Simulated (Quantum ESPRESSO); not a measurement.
CdO: single point with PBE

Crystal: CdO.

```
CELL_PARAMETERS angstrom
3.17400 0.00000 0.00000
-1.58700 2.74876 0.00000
0.00000 0.00000 5.11300
ATOMIC_POSITIONS crystal
Cd 0.33333 0.66667 0.00000
Cd 0.66667 0.33333 0.50000
O 0.33333 0.66667 0.38000
O 0.66667 0.33333 0.88000
```

Measurements of this composition are mostly on another form, of space group No. 225.

```json
{
  "Program": "Quantum ESPRESSO 7.5",
  "Task": "single point",
  "Functional": "PBE",
  "Potentials or basis": "GBRV 1.5 PBE",
  "Cutoff": "612 eV",
  "Density cutoff": "4898 eV",
  "k mesh": "8 × 8 × 5",
  "Occupations": "fermi-dirac, width 0.05 eV",
  "Spin": "no spin polarisation"
}
```

```
Pressure               : 105.4 GPa
Band gap on the k mesh : none (metal or under the smearing width)
```

Stress tensor (GPa, compression positive):
```
106.97   0.00   0.00
  0.00 106.97   0.00
  0.00   0.00 102.34
```

Levels at points of the mesh, in eV from the Fermi level:
```
            k point  band 16  band 17  band 18  band 19  band 20  band 21
 (0.00, 0.00, 0.00)    -0.84    -0.45    -0.03    -0.03     4.63     6.97
(0.00, -0.50, 0.00)    -3.59    -1.85    -1.48     5.15     5.84     7.31
```

Wall time 27 s on 1 thread of Arm Neoverse V1, with other jobs on the host, peak memory 0.17 GiB.

Caveat: the pressure on the cell as given is tens of GPa.
